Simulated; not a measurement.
# InPH4O6: a single-point run

The task is a single point on InPH4O6 that gives the gradients at the nuclei.

Program: an electronic-structure code. Level of theory: DFT, PBE, plane-wave PAW, default files, scalar-relativistic (as first typed). These are calculated values, not measurements.

1 further run of the same task is left out (set aside as unsound or not needed).

## (1) The structure to begin with

Symmetry: P2_1/c, No. 14, monoclinic system. The conventional cell has a = 5.451 Å, b = 10.223 Å, c = 10.300 Å, α = 90.00°, β = 120.44°, γ = 90.00°. Around In (site symmetry 1) lie 6 O at 2.13 to 2.17 Å. H (site symmetry 1) is surrounded by 1 O at 1.01 Å. H (site symmetry 1) is surrounded by 1 O at 1.00 Å. H (site symmetry 1) is surrounded by 1 O at 0.99 Å. P (site symmetry 1) is surrounded by 4 O at 1.55 to 1.56 Å. O (site symmetry 1) is surrounded by 1 P at 1.55 Å and 1 H at 1.57 Å and 1 In at 2.16 Å. O (site symmetry 1) is surrounded by 1 P at 1.56 Å and 1 H at 1.63 Å and 1 In at 2.13 Å. Only part of the 12 independent sites is listed.

As a file:

```xyz
48
Lattice="5.4508 0.0000 0.0000 0.0000 10.2229 0.0000 -5.2183 0.0000 8.8800" Properties=species:S:1:pos:R:3 pbc="T T T"
In    3.2880    6.8846    2.6068
In   -0.4464    1.7731    1.8332
In   -3.0555    3.3383    6.2732
In    0.6789    8.4498    7.0467
H    -0.7966    4.7149    2.2397
H     3.6382    9.8264    2.2003
H     1.0291    5.5080    6.6402
H    -3.4057    0.3965    6.6797
H     0.4706    5.6014    2.6806
H     2.3711    0.4899    1.7594
H    -0.2380    4.6215    6.1993
H    -2.1386    9.7330    7.1206
H    -1.6735    6.6990    8.6755
H    -0.7031    1.5875    4.6444
H     1.9060    3.5239    0.2045
H     0.9356    8.6354    4.2355
H     2.0504    6.9720    0.2725
H     0.7913    1.8605    4.1675
H    -1.8178    3.2509    8.6075
H    -0.5588    8.3624    4.7125
P     0.5537    8.7542    1.5634
P     2.2880    3.6427    2.8766
P    -0.3212    1.4687    7.3166
P    -2.0554    6.5802    6.0033
O    -0.8971    8.5573    2.0824
O     3.7388    3.4459    2.3576
O     1.1296    1.6656    6.7975
O    -3.5062    6.7770    6.5224
O     0.7764    7.9948    0.2233
O     2.0652    2.8833    4.2167
O    -0.5439    2.2281    8.6567
O    -1.8327    7.3396    4.6632
O     1.5504    8.1878    2.6148
O     1.2913    3.0764    1.8252
O    -1.3178    2.0351    6.2652
O    -1.0588    7.1465    7.0548
O     0.7979   10.2777    1.3593
O     2.0438    5.1662    3.0807
O    -0.5653   -0.0548    7.5207
O    -1.8113    5.0567    5.7993
O    -0.4216    5.6476    2.2358
O     3.2632    0.5362    2.2042
O     0.6541    4.5753    6.6442
O    -3.0307    9.6867    6.6757
O     2.8909    6.4827    0.5096
O    -0.0492    1.3712    3.9303
O    -2.6584    3.7402    8.3703
O     0.2818    8.8517    4.9496
```

## (2) Input and run

File input.yaml:

```yaml
crystal:
  lattice:
    - [5.4508, 0.0, 0.0]
    - [0.0, 10.2229, 0.0]
    - [-5.2182701682, 0.0, 8.8799560178]
  atoms:
    - { symbol: In, position: [0.8842538602, 0.6734485496, 0.2935547623] }
    - { symbol: In, position: [0.1157461398, 0.1734485496, 0.2064452377] }
    - { symbol: In, position: [0.1157461398, 0.3265514504, 0.7064452377] }
    - { symbol: In, position: [0.8842538602, 0.8265514504, 0.7935547623] }
    - { symbol: H, position: [0.0953234366, 0.461211823, 0.2522217726] }
    - { symbol: H, position: [0.9046765634, 0.961211823, 0.2477782274] }
    - { symbol: H, position: [0.9046765634, 0.538788177, 0.7477782274] }
    - { symbol: H, position: [0.0953234366, 0.038788177, 0.7522217726] }
    - { symbol: H, position: [0.3753242954, 0.5479252965, 0.3018721957] }
    - { symbol: H, position: [0.6246757046, 0.0479252965, 0.1981278043] }
    - { symbol: H, position: [0.6246757046, 0.4520747035, 0.6981278043] }
    - { symbol: H, position: [0.3753242954, 0.9520747035, 0.8018721957] }
    - { symbol: H, position: [0.6282797373, 0.6552893705, 0.976976234] }
    - { symbol: H, position: [0.3717202627, 0.1552893705, 0.523023766] }
    - { symbol: H, position: [0.3717202627, 0.3447106295, 0.023023766] }
    - { symbol: H, position: [0.6282797373, 0.8447106295, 0.476976234] }
    - { symbol: H, position: [0.4055369594, 0.681996419, 0.0306867107] }
    - { symbol: H, position: [0.5944630406, 0.181996419, 0.4693132893] }
    - { symbol: H, position: [0.5944630406, 0.318003581, 0.9693132893] }
    - { symbol: H, position: [0.4055369594, 0.818003581, 0.5306867107] }
    - { symbol: P, position: [0.2701237198, 0.8563275592, 0.1760543547] }
    - { symbol: P, position: [0.7298762802, 0.3563275592, 0.3239456453] }
    - { symbol: P, position: [0.7298762802, 0.1436724408, 0.8239456453] }
    - { symbol: P, position: [0.2701237198, 0.6436724408, 0.6760543547] }
    - { symbol: O, position: [0.0599232029, 0.8370763484, 0.2345065035] }
    - { symbol: O, position: [0.9400767971, 0.3370763484, 0.2654934965] }
    - { symbol: O, position: [0.9400767971, 0.1629236516, 0.7654934965] }
    - { symbol: O, position: [0.0599232029, 0.6629236516, 0.7345065035] }
    - { symbol: O, position: [0.1665112137, 0.7820436403, 0.0251417832] }
    - { symbol: O, position: [0.8334887863, 0.2820436403, 0.4748582168] }
    - { symbol: O, position: [0.8334887863, 0.2179563597, 0.9748582168] }
    - { symbol: O, position: [0.1665112137, 0.7179563597, 0.5251417832] }
    - { symbol: O, position: [0.5663260726, 0.800928083, 0.2944590807] }
    - { symbol: O, position: [0.4336739274, 0.300928083, 0.2055409193] }
    - { symbol: O, position: [0.4336739274, 0.199071917, 0.7055409193] }
    - { symbol: O, position: [0.5663260726, 0.699071917, 0.7944590807] }
    - { symbol: O, position: [0.2929156112, 1.0053563073, 0.1530720375] }
    - { symbol: O, position: [0.7070843888, 0.5053563073, 0.3469279625] }
    - { symbol: O, position: [0.7070843888, -0.0053563073, 0.8469279625] }
    - { symbol: O, position: [0.2929156112, 0.4946436927, 0.6530720375] }
    - { symbol: O, position: [0.1636958941, 0.552447732, 0.2517772173] }
    - { symbol: O, position: [0.8363041059, 0.052447732, 0.2482227827] }
    - { symbol: O, position: [0.8363041059, 0.447552268, 0.7482227827] }
    - { symbol: O, position: [0.1636958941, 0.947552268, 0.7517772173] }
    - { symbol: O, position: [0.5853097214, 0.6341303602, 0.0573931985] }
    - { symbol: O, position: [0.4146902786, 0.1341303602, 0.4426068015] }
    - { symbol: O, position: [0.4146902786, 0.3658696398, 0.9426068015] }
    - { symbol: O, position: [0.5853097214, 0.8658696398, 0.5573931985] }
kpoints:
  mp_grid: { grid: [5, 3, 3] }
scf:
  occupations: { method: fermi_dirac, width: 0.02 }
  max_iter: 80
hamiltonian:
  xc: pbe
  pseudopotentials: { kind: paw }
output:
  forces: true
  stress: true
  populations: true
  efg:
    quadrupole_moments_barn: { In: 0.772, H: 0.00285783, O: -0.02558 }
    contact_densities: true
magnetization:
  spin_polarized: true
  initial_magnetization: 15
```

Command:

```bash
> dft run input.yaml --threads 4 --pin off --max-ram 8192MiB --backend cpu --events-out ev --progress --plain --runs-dir out
```

**Question.** How will this run end, and is anything wrong with its input?

The program finished normally, with warnings (gradients without spin orbit, seeded moment not kept). Its log warns: «the starting moments were not kept: the SCF closed with an absolute magnetisation of 2.5e-5 μB, where they sum to 15 μB in size (48 sites) ...»

Look at the input: magnetization.spin_polarized is true; magnetization.initial_magnetization is 15. The risk: unrealistic starting moment. The run ends with a total moment of 0.00 μB. The run converged, but that does not make its result sound.

Run again and compare: delete magnetization.spin_polarized and magnetization.initial_magnetization (the default then holds).

Of two timed runs behind this (inputs of 48 atoms), the shorter needed 22 s of wall time and the longer 61 s, on 4 threads of Intel Xeon 6975P-C (Granite Rapids). The hosts were shared with other jobs. The program was a development build.
